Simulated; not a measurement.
# CsH: the cell at several levels of theory

The task here is to estimate one member of a computed series from the others.

Program: an electronic-structure code. PAW datasets, plane waves, zero pressure. (Calculated; spin-unpolarised; the phase may be known or hypothetical.)

## The system as given

This is the cell as the run starts from it, not yet at rest; its lengths are not the crystal's.

It is cubic, Pm-3m (No. 221); conventional cell a = 3.423 Å, 20.05 Å³ an atom. Cs has 8 H at 2.96 Å; H has 8 Cs at 2.96 Å.

As a file:

```cif
data_structure
_symmetry_space_group_name_H-M 'Pm-3m'
_symmetry_Int_Tables_number 221
_cell_length_a 3.4227
_cell_length_b 3.4227
_cell_length_c 3.4227
_cell_angle_alpha 90.000
_cell_angle_beta 90.000
_cell_angle_gamma 90.000
_cell_volume 40.09
loop_
_atom_site_label
_atom_site_type_symbol
_atom_site_symmetry_multiplicity
_atom_site_Wyckoff_symbol
_atom_site_fract_x
_atom_site_fract_y
_atom_site_fract_z
_atom_site_occupancy
Cs1 Cs 1 a 0.00000 0.00000 0.00000 1
H1 H 1 b 0.50000 0.50000 0.50000 1
```

Set-up of the first run:

Input file input.yaml:

```yaml
crystal:
  lattice:
    - [3.4226513299, 0.0, 0.0]
    - [0.0, 3.4226513299, 0.0]
    - [0.0, 0.0, 3.4226513299]
  atoms:
    - { symbol: Cs, position: [0.0, 0.0, 0.0] }
    - { symbol: H, position: [0.5, 0.5, 0.5] }
kpoints:
  mp_grid: { grid: [6, 6, 6] }
hamiltonian:
  xc: pbe
scf:
  occupations: { method: fermi_dirac, width: 0.02 }
relax:
  f_tol: 0.005
  cell: {}
```

The run is started by

```bash
$ dft run input.yaml --threads 2 --pin off --max-ram 2211MiB --backend cpu --events-out ev --progress --plain --runs-dir out
```

Steps of the session up to this table: Relaxation with PBE; r2SCAN: cell and atoms; PBEsol: cell and atoms; Relaxing with LDA; Relaxation with HSE06.

One table of the session follows, with a row left open; its other results are not shown here.

It belongs to the step «The cells side by side». 

| level | a (Å) | volume (Å³/atom) |
| --- | --- | --- |
| PBE | 3.853 | 28.607 |
| r2SCAN | 3.813 | 27.721 |
| PBEsol | 3.725 | 25.834 |
| LDA | 3.640 | 24.105 |
| HSE06 | ? | ? |

Estimate the missing values for HSE06.

**Answer.** a (Å): 3.833; volume (Å³/atom): 28.154. In the column «a (Å)» it lies between r2SCAN (3.813) and PBE (3.853).

In words: From the start to the first minimum the volume moved by +42.7 %. The volume runs from LDA (least) to PBE (most), a spread of 18.7 %, or 5.9 % in length if all axes shared it alike. The meshes differ: PBE 6×6×6, r2SCAN 6×6×6, PBEsol 6×6×6, LDA 6×6×6, HSE06 4×4×4.

Wall times with 2 atoms in the input: LDA relaxation, 5.5 s; PBEsol relaxation, 6.3 s; PBE relaxation, 10 s; r2SCAN relaxation, 11 s; HSE06 relaxation, 76 s. They ran on 2 threads of Intel Xeon at 2.5 GHz (Skylake/Cascade Lake). Each time covers all that its run computed. The hosts were shared with other jobs. The program was a development build.
